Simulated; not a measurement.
CsCl, NiAs type, relaxed with r2SCAN: 7 runs, each a construction of maximally localised Wannier functions. It is hexagonal, P6_3/mmc (No. 194); conventional cell a = 4.817 Å, c = 8.514 Å, 42.77 Å³ an atom. Cs is surrounded by 6 Cl at 3.50 Å; Cl is surrounded by 6 Cs at 3.50 Å. No spin polarisation. The prototype was imposed, so other structures may be more stable.

```xyz
4
Lattice="4.8169 0.0000 0.0000 -2.4084 4.1715 0.0000 0.0000 0.0000 8.5136" Properties=species:S:1:pos:R:3 pbc="T T T"
Cs    0.0000    0.0000    0.0000
Cs    0.0000    0.0000    4.2568
Cl    0.0000    2.7810    2.1284
Cl    2.4084    1.3905    6.3852
```

Windows count from the top of the filled bands; a dash means that no such window was set (without an outer window there is no disentanglement).

```tsv
functional	SCF mesh	trial orbitals	functions	mesh	window (eV)	frozen (eV)	Ω total (Å²)	Ω invariant (Å²)	largest spread (Å²)	least projectability	interpolation miss of the model's filled bands (eV, to the nearest computed level)
PBE	6×6×2	Cl s, Cl p	8	6×6×4	–	–	11.07	9.75	1.46	0.96	0.000
PBE	6×6×2	Cl p	6	6×6×2	–	–	10.59	10.57	1.80	0.97	0.002
r2SCAN	6×6×2	Cl p	6	6×6×2	–	–	10.37	10.36	1.76	0.97	0.002
HSE06	6×6×2	Cl s, Cl p	8	6×6×2	–	–	10.73	9.40	1.42	0.96	–
HSE06	6×6×2	Cl p	6	6×6×2	–	–	10.43	10.42	1.77	0.97	–
```

**Question.** Estimate from these rows what the further settings give.
```json
{"functional": "r2SCAN", "SCF mesh": "6×6×2", "trial orbitals": "Cl s, Cl p", "functions": "8", "mesh": "6×6×2", "window (eV)": "–", "frozen (eV)": "–"}
{"functional": "PBE", "SCF mesh": "6×6×2", "trial orbitals": "Cl s, Cl p", "functions": "8", "mesh": "6×6×2", "window (eV)": "–", "frozen (eV)": "–"}
```

**Answer.**
```
functional  SCF mesh  trial orbitals  functions   mesh  window (eV)  frozen (eV)  Ω total (Å²)  Ω invariant (Å²)  largest spread (Å²)  least projectability  interpolation miss of the model's filled bands (eV, to the nearest computed level)
    r2SCAN     6×6×2      Cl s, Cl p          8  6×6×2            –            –         10.69              9.33                 1.41                  0.96                                                                               0.002
       PBE     6×6×2      Cl s, Cl p          8  6×6×2            –            –         10.89              9.57                 1.44                  0.96                                                                               0.002
```

For Cl s, Cl p with PBE the spread goes 10.89 Å² (6×6×2), 11.07 Å² (6×6×4): finite differences on a coarse mesh understate it.

Spin-orbit coupling is left out.

Cost: 7 timed runs behind this (inputs of 4 atoms) took 3.6 s to 3.4 min of wall time each (median 6.6 s), on 4 threads of Intel Xeon Platinum 8375C (Ice Lake). Launch command: `dft run input.yaml --threads 4 --pin off --max-ram 3686MiB --backend cpu --events-out ev --progress --plain --runs-dir out`. The hosts were shared, and the program was a development build.
